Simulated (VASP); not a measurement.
CdBr2:

```xyz
3
Lattice="6.1982 0.0000 0.0000 -3.0991 5.3678 0.0000 0.0000 0.0000 8.8242" Properties=species:S:1:pos:R:3 pbc="T T T"
Cd    0.0000    0.0000    4.4121
Br    0.0000    0.0000    2.0069
Br    0.0000    0.0000    6.8173
```

The cell was built by a generator and needn't be a form met in nature.

```yaml
Program: VASP 6.6.1
Task: relaxation of the atoms
Functional: vdW-DF2
Potentials_or_basis: VASP PAW PBE potentials, release 54 (Cd, Br)
Cutoff: 520 eV
k_mesh: 5 × 5 × 3
Occupations: gaussian, width 0.05 eV
Spin: no spin polarisation
```

At the start: pressure 0.6 GPa; volume 97.86 Å³/atom.

Problem. Where does the relaxation end?

Solution. Over 15 steps the energy falls by 15.6 meV/atom; space group P6/mmm (No. 191, to 0.05 Å).

Step by step:
```tsv
step	energy change (eV)	largest force (eV/Å)	pressure (GPa)
1	0.0000	0.7484	0.56
2	-0.0105	0.6526	0.48
3	-0.0263	0.4813	0.33
4	-0.0403	0.2656	0.15
5	-0.0468	0.0412	-0.04
6	-0.0439	0.1692	-0.22
7	-0.0440	0.1656	-0.22
8	-0.0443	0.1573	-0.21
9	-0.0447	0.1460	-0.20
10	-0.0451	0.1311	-0.19
11	-0.0456	0.1130	-0.18
12	-0.0460	0.0921	-0.16
13	-0.0464	0.0687	-0.14
14	-0.0467	0.0408	-0.11
15	-0.0469	0.0082	-0.08
```

Final structure:
```
CELL_PARAMETERS angstrom
6.19824 0.00000 0.00000
-3.09912 5.36784 0.00000
0.00000 0.00000 8.82424
ATOMIC_POSITIONS crystal
Cd 0.00000 0.00000 0.50000
Br 0.00000 0.00000 0.21986
Br 0.00000 0.00000 0.78014
```

Caveat: the PAW data sets were made with another functional, which shifts forces and pressure a little.

Timing: the vdW-DF2 relaxation behind this (3 atoms in its input) took 56 min (wall time) on one MPI rank of Intel Xeon 6975P-C (Granite Rapids). The host was shared, so the time is rough.
